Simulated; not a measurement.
A crystal relaxed with r2SCAN has space group Fm-3m (No. 225) and a = 7.405 Å.

| atom | site | x | y | z |
| --- | --- | --- | --- | --- |
| Sr | 4a | 0.0000 | 0.0000 | 0.0000 |
| Xx | 8c | 0.2500 | 0.7500 | 0.7500 |

With r2SCAN the valence top lies at X and the conduction bottom at Γ, 4.84 eV higher; the smallest vertical gap, at X, is 5.00 eV. HSE06 gives an indirect gap of 5.32 eV, from X to Γ; the least direct gap is 5.64 eV at X. Meshes: r2SCAN 6×6×6, HSE06 4×4×4. r2SCAN's ε∞ is 3.1 in all directions.

**Question.** Which element is Xx?
A. Br
B. F
C. I
D. H

**Answer.** A. Xx is Br: SrBr₂ (fluorite). Sr is surrounded by 8 Br at 3.21 Å; Br is surrounded by 4 Sr at 3.21 Å.

(Calculated; spin-unpolarised; the phase may be known or hypothetical.)

Spin-orbit coupling is left out.

The meshes of the hybrids are coarse, so their gaps aren't converged to the digits shown.

Timing: 8 timed runs behind this (inputs of 3 atoms) took 0.98 to 30 s of wall time each (median 5.2 s), on 2 threads (processor not recorded). Of these: r2SCAN single point, 2.7 s; HSE06 single point, 26 s. Each time covers all that its run computed. The program was a development build.
